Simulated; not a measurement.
Method: DFT PBE, scalar-relativistic, plane waves, PAW. All cells share a 420 eV cutoff and Γ-centred k meshes spaced at most about 0.3 Å⁻¹ (about 0.25 or finer for metals, 2π included). No spin polarisation.

These are static total energies at zero pressure.

Question: Order these relaxed structures of HfSi2B4 by energy, lowest first, with the energy over the lowest of them.
1.

Space group P6/mmm (No. 191). a = 3.041 Å, b = 3.041 Å, c = 9.718 Å, α = 90.00°, β = 90.00°, γ = 120.00°
| atom | site | symmetry | x | y | z |
| --- | --- | --- | --- | --- | --- |
| Hf | 1a | 6/mmm | 0.0000 | 0.0000 | 0.0000 |
| Si | 2e | 6mm | 0.0000 | 0.0000 | 0.6327 |
| B | 4h | 3m. | 0.6667 | 0.3333 | 0.1862 |

2.

Space group Cm (No. 8). a = 6.411 Å, b = 4.919 Å, c = 6.101 Å, α = 90.00°, β = 116.11°, γ = 90.00°
```
atom  site  symmetry       x       y       z
  Hf    2a         m  0.2838  0.5000  0.5737
  Si    4b         1  0.0601  0.7372  0.0749
   B    2a         m  0.1390  0.0000  0.3477
   B    4b         1  0.2127  0.8101  0.8573
   B    2a         m  0.1738  0.0000  0.6186
```

Answer: 1 (0 meV/atom), 2 (32 meV/atom). Counting B atoms around Hf and Si (those within 1.25 times the shortest such distance or 1.15 times the sum of covalent radii, 1.27 where that leaves under three; the shortest distance is added where it exceeds 1.18 times the sum of covalent radii): cell 1 has Hf 12, Si 6 from 2.5 Å; cell 2 has Hf 9, Si 3. Cell 1 holds B–B nets (shortest 1.76 Å); cell 2 holds Si–Si pairs (shortest 2.33 Å) and B–B units of three or more atoms (shortest 1.57 Å). Both come from invented guesses. Even the lowest of the cells shown lies +0.04 eV/atom against the elements.

These runs have no spin–orbit coupling, which can matter for Hf. Cells relaxed within their symmetry can be saddle points. Some candidate types were left out of the draw beforehand, so a known form may be missing.
